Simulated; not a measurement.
Structure relaxation of HfCl3

All numbers below come from DFT PBE, scalar-relativistic, plane waves, PAW. Cutoff 420 eV, Γ-centred k mesh, Gaussian smearing, no spin polarisation in the final step.

This is the end of a relaxation of cell and atoms.

```
CELL_PARAMETERS angstrom
3.51807 2.03116 5.74382
-3.51807 2.03116 5.74382
0.00000 -4.06232 5.74382
ATOMIC_POSITIONS crystal
Hf 0.00000 0.00000 0.00000
Hf 0.50000 0.50000 0.50000
Cl 0.73685 0.76315 0.25000
Cl 0.25000 0.73685 0.76315
Cl 0.76315 0.25000 0.73685
Cl 0.26315 0.23685 0.75000
Cl 0.75000 0.26315 0.23685
Cl 0.23685 0.75000 0.26315
```

The zero of energy is the elements' standard structures at the same level (Cl₂ as a molecule); no fitted shifts are applied.

Question: What space group does it have?

Answer: R-3c (No. 167). Conventional cell: a = 7.036 Å, c = 17.231 Å. Hf has 6 Cl at 2.49 Å; Cl has 2 Hf at 2.49 Å.

Question: What is its formation energy per atom?

Answer: -1.56 eV/atom.

Question: Is it a metal?

Answer: Yes, bands cross the Fermi level on the 6×6×6 mesh.

The final run used a 6×6×6 mesh on its 8-atom cell and 0.10 eV smearing. The k mesh leaves about 4 meV/atom of noise in metals. Spin–orbit coupling is left out. The cell came from a trial start, so HfCl3 may not exist in this structure.

Cost: 3 runs of about 7 core-minutes in all, on Intel Xeon Platinum 8259CL (Skylake/Cascade Lake) (shared hosts).